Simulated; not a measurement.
## Equation of state of silicon, fcc

These are results of an electronic-structure code, DFT, LDA (PW92), plane waves (420 eV) with PAW, scalar-relativistic, not measurements. (PAW data from PBE, frozen cores regenerated.)

The cell is scaled uniformly from the relaxed one, with fractional coordinates and shape fixed. Energies are extrapolated to zero smearing, pressures are those at the given smearing. Magnetic state: spin not included.

| V (Å³/atom) | E − E₀ (meV/atom) | P (GPa) |
| --- | --- | --- |
| 12.214 | 74.6 | 15.56 |
| 12.769 | 31.6 | 9.49 |
| 13.324 | 7.7 | 4.47 |
| 13.880 | -0.1 | 0.31 |
| 14.435 | 5.4 | -3.10 |
| 14.990 | 21.6 | -5.84 |
| 15.545 | 46.3 | -8.02 |

(1) Fit a third-order Birch-Murnaghan equation.

## Answers

(1) V₀ = 13.91 Å³/atom, B₀ = 93 GPa, B₀′ = 4.0.

Time and hardware: 7 timed runs behind this took 0.43 to 0.63 s of wall time each (median 0.45 s), on 2 threads of Arm Neoverse V2. The hosts were shared, so the times are rough. The program was a development build.
